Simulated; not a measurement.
## (Si,Ge)O2: orderings on the tetragonal HfO2 lattice

Small ordered supercells, each relaxed with r2SCAN; x is the share of Ge. They stand for particular orderings, not for the random alloy. Computed values alone, no measurements; non-magnetic cells, some hypothetical.

Si3GeO8 (Pmm2, 12 atoms, coordination lost):
```
Si O Ge
1.0
     3.33321    0.00000    0.00000
     0.00000    5.58394    0.00000
     0.00000    0.00000    6.28663
Si O Ge
3 8 1
Direct
  0.50000 0.00000 0.58761
  0.00000 0.75255 0.93070
  0.00000 0.24745 0.93070
  0.50000 0.77122 0.41943
  0.00000 0.00000 0.07246
  0.00000 0.00000 0.67103
  0.50000 0.76142 0.83734
  0.50000 0.22878 0.41943
  0.00000 0.50000 0.06913
  0.00000 0.50000 0.67460
  0.50000 0.23858 0.83734
  0.50000 0.50000 0.55023
```

SiGeO4 (P-4m2, 6 atoms, coordination lost):
```
Ge Si O
1.0
     2.91220    0.00000    0.00000
     0.00000    2.91220    0.00000
     0.00000    0.00000    8.03925
Ge Si O
1 1 4
Direct
  0.50000 0.50000 0.50000
  0.00000 0.00000 0.00000
  0.50000 0.00000 0.62176
  0.00000 0.50000 0.90190
  0.00000 0.50000 0.37824
  0.50000 0.00000 0.09810
```

SiGe3O8 (Pmm2, 12 atoms, coordination lost):
```
Si Ge O
1.0
     3.46763    0.00000    0.00000
     0.00000    5.74028    0.00000
     0.00000    0.00000    6.19352
Si Ge O
1 3 8
Direct
  0.50000 0.00000 0.58297
  0.00000 0.75311 0.93363
  0.50000 0.50000 0.54531
  0.00000 0.24689 0.93363
  0.50000 0.76996 0.41586
  0.00000 0.00000 0.09921
  0.00000 0.00000 0.66284
  0.50000 0.76506 0.82477
  0.50000 0.23004 0.41586
  0.00000 0.50000 0.09444
  0.00000 0.50000 0.66669
  0.50000 0.23494 0.82477
```

d is direct, i indirect.
```json
{"cell": "Si3GeO8 (Pmm2, 12 atoms, coordination lost)", "x": "0.250", "volume (Å³/atom)": "9.75", "gap, r2SCAN (eV)": "4.75 i (Z–U (0.68) → Γ)", "gap, PBE+SOC (eV)": "4.07 i (Z–U (0.68) → Γ)"}
{"cell": "SiGeO4 (P-4m2, 6 atoms, coordination lost)", "x": "0.500", "volume (Å³/atom)": "11.36", "gap, r2SCAN (eV)": "3.77 i (M–Γ (0.45) → Γ)", "gap, PBE+SOC (eV)": "3.16 i (M–Γ (0.45) → Γ)"}
{"cell": "SiGe3O8 (Pmm2, 12 atoms, coordination lost)", "x": "0.750", "volume (Å³/atom)": "10.27", "gap, r2SCAN (eV)": "3.66 i (Z–U (0.64) → Γ)", "gap, PBE+SOC (eV)": "3.02 i (Z–U (0.64) → Γ)"}
```

Only the levels marked +SOC include spin-orbit coupling.

Where an edge lies off the special points, it is a point of the mesh or the k point where a search put PBE's edge or least direct gap, reused for the other functionals, whose own edges may lie a little apart.

Timing: 15 timed runs behind this (inputs of 6 to 12 atoms) took 4 s to 2.3 min of wall time each (median 18 s), on 2 to 4 threads of AMD EPYC 7R13 (Zen 3) or Arm Neoverse V1, plus one NVIDIA H100 GPU for 10 of the runs. Among them: r2SCAN single point (3 runs), 6 to 14 s each on 2 to 4 threads, plus one NVIDIA H100 GPU for 2 of the runs; PBE band structure (3 runs), 4 to 18 s each on 2 to 4 threads, plus one NVIDIA H100 GPU for 2 of the runs; r2SCAN relaxation (3 runs), 41 to 64 s each on 2 to 4 threads, plus one NVIDIA H100 GPU for 2 of the runs; PBE relaxation (3 runs), 2.1 to 2.3 min each on 2 to 4 threads, plus one NVIDIA H100 GPU for 2 of the runs. Each time covers all that its run computed. The hosts were shared with other jobs. The program was a development build.
